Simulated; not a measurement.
## A trial form of Ti4AlN3

Theory: DFT PBE, scalar-relativistic, plane waves, PAW. Cutoff 420 eV, Gaussian smearing, Γ-centred meshes. Cell and atoms relax first on a coarse mesh, the cell is then made exact in the group found at 0.06 to 0.08 Å, and last on a converged mesh; the steps can't lower the symmetry of their start. Collinear spin, starting moments Ti 1.0 (×8) μB; the moments died out early, so the last step has no spin.

This trial cell of Ti4AlN3 was written down by chemical analogy (P6_3/mmc, No. 194). Its size is a guess.

```yaml
crystal:
  lattice:
    - [3.05000, 0.00000, 0.00000]
    - [-1.52500, 2.64138, 0.00000]
    - [0.00000, 0.00000, 23.90000]
  atoms:
    - { symbol: Ti, position: [0.66667, 0.33333, 0.94500] }
    - { symbol: Ti, position: [0.33333, 0.66667, 0.84200] }
    - { symbol: Ti, position: [0.33333, 0.66667, 0.05500] }
    - { symbol: Ti, position: [0.66667, 0.33333, 0.15800] }
    - { symbol: Ti, position: [0.66667, 0.33333, 0.55500] }
    - { symbol: Ti, position: [0.33333, 0.66667, 0.65800] }
    - { symbol: Ti, position: [0.33333, 0.66667, 0.44500] }
    - { symbol: Ti, position: [0.66667, 0.33333, 0.34200] }
    - { symbol: Al, position: [0.66667, 0.33333, 0.75000] }
    - { symbol: Al, position: [0.33333, 0.66667, 0.25000] }
    - { symbol: N, position: [0.00000, 0.00000, 0.89500] }
    - { symbol: N, position: [0.00000, 0.00000, 0.10500] }
    - { symbol: N, position: [0.00000, 0.00000, 0.00000] }
    - { symbol: N, position: [0.00000, 0.00000, 0.60500] }
    - { symbol: N, position: [0.00000, 0.00000, 0.39500] }
    - { symbol: N, position: [0.00000, 0.00000, 0.50000] }
```

Formation energies are uncorrected and refer to the elements' standard structures at the same level (N₂ as a molecule).

Problem. What does it relax into?

Solution. The symmetry stays P6_3/mmc (No. 194). The volume per atom shrinks by 5.3 %, from 12.0 to 11.4 Å³. The shortest distance goes from 2.13 Å (Ti–N) to 2.04 Å (Ti–N). Conventional cell: a = 2.968 Å, c = 23.896 Å. Ti on its first site is surrounded by 6 N at 2.15 Å; around Ti on its second site lie 3 N at 2.04 Å and 3 Al at 2.84 Å; Al is surrounded by 6 Ti at 2.84 Å and 6 Al at 2.97 Å; N on a site of symmetry 3m has 6 Ti at 2.04–2.15 Å; around N on a site of symmetry -3m lie 6 Ti at 2.15 Å.

```xyz
16
Lattice="2.9682 0.0000 0.0000 -1.4841 2.5705 0.0000 0.0000 0.0000 23.8955" Properties=species:S:1:pos:R:3 pbc="T T T"
Ti    1.4841    0.8568   22.6003
Ti    0.0000    1.7137   20.1850
Ti    0.0000    1.7137    1.2953
Ti    1.4841    0.8568    3.7105
Ti    1.4841    0.8568   13.2430
Ti    0.0000    1.7137   15.6583
Ti    0.0000    1.7137   10.6525
Ti    1.4841    0.8568    8.2373
Al    1.4841    0.8568   17.9216
Al    0.0000    1.7137    5.9739
N     0.0000    0.0000   21.2940
N     0.0000    0.0000    2.6016
N     0.0000    0.0000    0.0000
N     0.0000    0.0000   14.5493
N     0.0000    0.0000    9.3462
N     0.0000    0.0000   11.9478
```

Problem. How does it come out in energy, and is it a metal?

Solution.

| Property | Result |
| --- | --- |
| Formation energy | −1.39 eV/atom |
| Gap on the 12×12×2 mesh of the 16-atom cell | 0 eV (a metal) |

The last run used Gaussian smearing of 0.10 eV. Symmetry constrained the relaxation, so the result can be a saddle point. Another cell of the same search, in P6_3/mmc, lies 79 meV/atom lower, so this cell isn't the stable form at this level.

Time and hardware: 3 of the runs behind this (PBE cell relaxation; inputs of 16 atoms) needed 2.3 to 4.4 min of wall time each, on one thread of Arm Neoverse V2. Launch command: `dft run input.yaml --threads 1 --pin off --max-ram 2560MiB --backend cpu --events-out ev --progress --plain --runs-dir out`. The hosts were shared with other jobs. The program was a development build.
